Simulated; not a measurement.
# Ti₃SiPd: competing structures

These are results of an electronic-structure code, DFT PBE, scalar-relativistic, plane waves, PAW, not measurements. All cells share a 420 eV cutoff and Γ-centred k meshes spaced at most about 0.3 Å⁻¹ (about 0.25 or finer for metals, 2π included). No spin polarisation.

Energies over the elements count from the elements' standard structures at the same level, with no fitted energy shifts.

Temperature and zero-point effects are left out. Only the structures computed here compete, so a lower one can exist.

Invented guesses were relaxed alike, and ends that match in structure were merged. ΔE counts from the first row. Coordination counts Pd or Ti atoms around Si (for each partner element, those within 1.25 times its shortest distance or 1.15 times the sum of covalent radii, where it is the nearest in units of that sum or under 1.3). The ends were matched against large subsets of the Crystallography Open Database and the Materials Project, so a missing match doesn't prove that a structure is unreported.

```json
{"#": "1", "reached from": "a cell proposed by chemical analogy", "type and space group": "Cmmm (No. 65)", "atoms": "10", "Å³/atom": "16.2", "coordination": "Si 8", "ΔE (meV/atom)": "0", "gap on mesh (eV)": "0.00", "in databases": "no match"}
{"#": "2", "reached from": "random cell", "type and space group": "P4/mmm (No. 123)", "atoms": "5", "Å³/atom": "18.2", "coordination": "Si 8", "ΔE (meV/atom)": "527", "gap on mesh (eV)": "0.00", "in databases": "no match"}
{"#": "3", "reached from": "random cell", "type and space group": "P4mm (No. 99)", "atoms": "5", "Å³/atom": "19.9", "coordination": "Si 6", "ΔE (meV/atom)": "677", "gap on mesh (eV)": "0.00", "in databases": "no match"}
```

The lowest: Space group Cmmm (No. 65), orthorhombic, a = 9.530 Å, b = 9.754 Å, c = 3.485 Å. Ti on a site of symmetry m2m has 2 Pd at 2.65 Å, 4 Si at 2.65 Å, 5 Ti at 3.07–3.16 Å and 4 Ti at 3.45–3.48 Å; around Ti on a site of symmetry 2mm lie 2 Si at 2.54 Å, 4 Pd at 2.76 Å, 4 Ti at 3.08 Å and 5 Ti at 3.39–3.48 Å; Ti on a site of symmetry 2/m has 2 Pd at 2.64 Å, 2 Si at 2.70 Å, 8 Ti at 3.07–3.08 Å and 2 Ti at 3.48 Å; around Si lie 1 Si at 2.44 Å and 8 Ti at 2.54–2.70 Å; Pd has 1 Pd at 2.60 Å and 8 Ti at 2.64–2.76 Å. Its energy over the elements is −0.50 eV/atom. It lies below the elements, which doesn't yet make it stable against other compounds or structures. An observed structure of this formula, if there is one, may be missing.

```
Ti Si Pd
1.0
     4.76513   -4.87723    0.00000
     4.76513    4.87723    0.00000
     0.00000    0.00000    3.48496
Ti Si Pd
6 2 2
Direct
  0.16200 0.83800 0.50000
  0.83800 0.16200 0.50000
  0.32220 0.32220 0.50000
  0.67780 0.67780 0.50000
  0.00000 0.50000 0.00000
  0.50000 0.00000 0.00000
  0.12784 0.12784 0.00000
  0.87216 0.87216 0.00000
  0.36655 0.63345 0.00000
  0.63345 0.36655 0.00000
```

The second: Space group P4/mmm (No. 123), tetragonal, a = 3.497 Å, c = 7.432 Å. Around Ti on a site of symmetry 4mm lie 1 Ti at 2.43 Å, 1 Pd at 2.50 Å, 4 Si at 2.76 Å and 8 Ti at 3.50–3.52 Å; around Ti on a site of symmetry 4/mmm lie 4 Pd at 2.47 Å and 12 Ti at 3.50–3.52 Å; Si is surrounded by 8 Ti at 2.76 Å; around Pd lie 6 Ti at 2.47–2.50 Å. Counting Pd or Ti atoms around Si, the first and the second both have Si 8. The first holds Si–Si pairs (shortest 2.44 Å); in the second the shortest Si–Si distance is 3.50 Å. Cells relaxed within their symmetry can be saddle points. Some candidate types were left out of the draw beforehand, so a known form may be missing.
